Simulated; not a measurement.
Input

```yaml
crystal:
  lattice:
    - [4.6273037483, 0.0, 0.0]
    - [-2.3136518742, 4.0073625971, 0.0]
    - [0.0, 0.0, 2.5404228593]
  atoms:
    - { symbol: Mo, position: [0.0, 1.0, 0.0] }
    - { symbol: Mo, position: [0.3333333333, 0.6666666667, 0.5] }
    - { symbol: Mo, position: [0.6666666667, 0.3333333333, 0.5] }
hamiltonian:
  xc: rpbe
  pseudopotentials:
    kind: paw
    paw:
      Mo: "pseudopotentials/Mo.paw"
basis:
  ecutwfc: 420
  fft_grid_basis: typed
kpoints:
  mp_grid: { grid: [9, 9, 14], shift: [0, 0, 0] }
magnetization:
  spin_polarized: false
scf:
  occupations: { method: fermi_dirac, width: 0.1 }
  lower_state_search: "off"
output:
  stress: true
```

Output

```
Engine: dft, aarch64-unknown-linux-gnu
Pseudopotentials: kind: paw
Pseudopotential: Mo, paw, valence charge 14, recommended cutoff 420 eV (normal) 
Functional definition: RPBE
  parameter kappa = 0.804
  parameter beta = 0.06672455060314922
  exchange = rpbe_x(kappa = kappa, mu = beta*pi^2/3)
  correlation = pbe_c(beta = beta)
Crystal: 3 atoms, lattice volume = 47.108 Å³
Basis set: ecut = 420 eV, 915 PW (Γ)
Bands: 26, of which v1, the nominal top of the filled ones, is band 21 counted from 1 (20 counted from 0)
Symmetry: 24 space group operations
Space group: P6/mmm (ITA 191), of the structure as read, at distance tolerance 3.6e-5 Å
k-points: 96 of 1134
Non-local potential: Mo, projectors of the file, l = 0: 3, l = 1: 2, l = 2: 2, l = 3: 1
PAW form: soft (Blöchl's): semilocal exchange-correlation on the pseudo side does not see the compensation charge
PAW frozen core: Mo, regenerated for the run's functional, and the local potential with it (the file was generated under x = pbe(κ = 0.804, μ = 0.2195149727645171), c = pbe(β = 0.06672455060314922))
PAW one-centre angular grid: Mo, 590 points (default); XC on 64 Gauss nodes
Initial density: superposition of atomic densities (neutral atoms: chi_scale 0, normalization atom), corrected by the library's trained network
Initial wavefunctions: pseudopotential atomic-orbital guess
Functional: x = rpbe, c = pbe(β = 0.06672455060314922)
SCF iter   1: F=—  HF=-14887.908330 eV  |F-HF|=—  |Δ(HF+E_count)|=         —  Δρ=1.18e-2  dr2=1.45e-1  ethr=1.77e-3  ⟨swp⟩=5.0  Hψ=10033  notcnv=0
SCF iter   2: F=—  HF=-14887.903536 eV  |F-HF|=—  |Δ(HF+E_count)|=   4.79e-3  Δρ=8.89e-3  dr2=9.28e-2  ethr=3.45e-4  ⟨swp⟩=1.0  Hψ=3264  notcnv=0
SCF iter   3: F=—  HF=-14887.894699 eV  |F-HF|=—  |Δ(HF+E_count)|=   8.84e-3  Δρ=1.33e-3  dr2=5.75e-4  ethr=2.21e-4  ⟨swp⟩=1.7  Hψ=2712  notcnv=0
SCF iter   4: F=—  HF=-14887.894481 eV  |F-HF|=—  |Δ(HF+E_count)|=   2.19e-4  Δρ=4.22e-4  dr2=5.64e-5  ethr=1.37e-6  ⟨swp⟩=2.0  Hψ=4367  notcnv=0
SCF iter   5: F=—  HF=-14887.894487 eV  |F-HF|=—  |Δ(HF+E_count)|=   5.94e-6  Δρ=1.31e-4  dr2=5.13e-6  ethr=1.34e-7  ⟨swp⟩=2.5  Hψ=3538  notcnv=0
SCF iter   6: F=—  HF=-14887.894487 eV  |F-HF|=—  |Δ(HF+E_count)|=   6.79e-7  Δρ=2.30e-5  dr2=2.10e-7  ethr=1.22e-8  ⟨swp⟩=2.6  Hψ=3995  notcnv=0
SCF iter   7: F=-14887.894487 eV  HF=-14887.894487 eV  |F-HF|=3.89e-10  |Δ(HF+E_count)|=   5.88e-9  Δρ=3.23e-6  dr2=2.08e-9  ethr=2.38e-10  ⟨swp⟩=4.0  Hψ=7867  notcnv=0
SCF 1 converged in 7 iterations: F = -14887.894487 eV  dr2 = 2.08e-9
SCF converged after 7 iterations
Free energy (F): -14887.894487 eV
Harris-Foulkes:  -14887.894487 eV  (|F-HF|=3.89e-10)
Internal energy: -14887.770586 eV  (E = F + TS)
E sigma→0 (E₀):  -14887.832537 eV
Entropy (-TS):   -0.123901 eV (-41.300 meV/atom)
Fermi energy:    20.890935 eV
--- Per-component energies (eV) ---
  E_band       = -163.107789
  E_kinetic    = 1326.643878
  E_local      = -2391.762420  (includes V_loc(G=0)·N_el)
  E_nonlocal   = 427.961249
  E_hartree    = 796.315942
  E_xc         = -551.610828
  E_vxc        = -687.740712  (∫ρ·V_xc dr)
  E_paw        = -9625.113250  (= ΣΔE_a)
  E_vpaw       = -430.842984  (= ΣTr[D̂ρ^β])
  E_aug_tail   = 0.000146  (compensation charges beyond the density's cutoff)
  E_ewald      = -4869.932057
  E_core_change = -0.273248  (= ΣΔE_core)
  E_smearing   = -0.123901  (= −TS)
  E_closure    = -0.000000  (closes the sum)
  Σ components = -14887.894487   (vs F -14887.894487, Δ=0.00e0)
--- Stress (GPa, compression-positive) ---
       10.167104       0.000000       0.000000
        0.000000      10.167104       0.000000
        0.000000       0.000000      10.068536
  P = ⅓ Tr σ = 10.1342 GPa (101.342 kbar)
```

Launched by

```sh
dft run input.yaml --threads 2 --pin off --max-ram 5120MiB --backend cpu --events-out ev --progress --plain --runs-dir out
```

On 2 threads of Arm Neoverse V2 (shared host) this took about 2.5 s of wall time and 4.7 s of CPU time.
